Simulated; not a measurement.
All numbers below come from an electronic-structure code, DFT PBE, scalar-relativistic, plane waves, PAW. Several structures of LaAl₃N₂ from a search were relaxed, and the powder pattern of one of them was computed from 10° to 70° in 2θ (λ = 1.5406 Å).

Cu Kα1 powder pattern (kinematic, no thermal factors).
| 2θ (°) | relative intensity |
| --- | --- |
| 14.55 | 21 |
| 23.55 | 100 |
| 29.33 | 43 |
| 31.50 | 72 |
| 31.84 | 33 |
| 35.17 | 83 |
| 43.58 | 42 |
| 43.84 | 11 |
| 45.65 | 38 |
| 48.17 | 6 |
| 51.99 | 23 |
| 55.20 | 27 |
| 55.87 | 16 |
| 56.52 | 27 |
| 57.85 | 13 |
| 60.85 | 6 |
| 64.95 | 25 |
| 66.55 | 12 |
| 68.53 | 2 |

Problem. Which structure gives it?
A. Space group I4mm (No. 107), tetragonal, a = 3.971 Å, c = 12.169 Å. La is surrounded by 1 N at 2.71 Å, 4 Al at 3.04 Å, 1 N at 3.17 Å, 8 Al at 3.62–3.65 Å and 4 La at 3.97 Å; around Al on a site of symmetry 2mm lie 4 N at 1.99–2.02 Å and 6 Al at 2.72–2.81 Å; around N on its first site lie 4 Al at 1.99 Å, 4 N at 2.82 Å and 1 La at 3.17 Å; 2 more sites not described.
B. Space group R-3m (No. 166), trigonal, a = 4.913 Å, c = 13.284 Å. Around La lie 6 N at 2.87 Å, 8 Al at 3.02–3.17 Å and 6 Al at 3.60 Å; Al on a site of symmetry -3m has 2 N at 1.80 Å, 6 Al at 2.95 Å and 6 La at 3.60 Å; N has 2 Al at 1.80–1.82 Å and 3 La at 2.87 Å; 1 more site not described.
C. Space group Cm (No. 8), monoclinic, a = 8.881 Å, b = 4.076 Å, c = 6.462 Å, β = 121.1°. Around La lie 1 N at 2.51 Å, 1 N at 2.71 Å, 10 Al at 3.19–3.58 Å, 2 N at 3.64 Å, 4 N at 4.03–4.13 Å, 2 La at 4.08 Å and 1 Al at 4.08 Å; Al on its first site has 2 N at 1.87–1.95 Å, 5 Al at 2.69–2.74 Å, 3 La at 3.29–3.45 Å and 2 N at 3.37 Å; N on its first site has 2 Al at 1.87–1.92 Å, 2 Al at 2.05 Å and 1 La at 2.71 Å; 3 more sites not described.
D. Space group Immm (No. 71), orthorhombic, a = 3.304 Å, b = 4.820 Å, c = 11.943 Å. La has 2 N at 2.47 Å, 4 Al at 2.92 Å, 2 La at 3.30 Å and 4 Al at 3.53 Å; Al on a site of symmetry mm2 has 2 N at 1.89 Å, 2 N at 2.41 Å, 6 Al at 3.04–3.06 Å, 2 Al at 3.30 Å and 2 La at 3.53 Å; N has 2 Al at 1.89 Å, 2 Al at 2.41 Å, 1 La at 2.47 Å, 4 N at 3.10 Å, 2 N at 3.30 Å and 1 Al at 3.50 Å; 1 more site not described.

Solution. A. Its strongest line, at 2θ = 23.55°, has d = λ/(2 sin θ) = 3.775 Å and is the (1 0 1) reflection of the conventional I4mm cell with a = 3.971 Å, c = 12.169 Å. The others have their strongest lines at 26.0° (Cm); 36.2° (Immm); 36.5° (R-3m). In energy it is the lowest of those shown.

These are computed cells and needn't be stable.

Timing: 4 of the runs behind this (PBE cell relaxation; inputs of 6 atoms) took 2.7 to 5.2 min of wall time each, on one thread of Arm Neoverse V2. Launch command: `dft run input.yaml --threads 1 --pin off --max-ram 2560MiB --backend cpu --events-out ev --progress --plain --runs-dir out`. The hosts were shared, and the program was a development build.
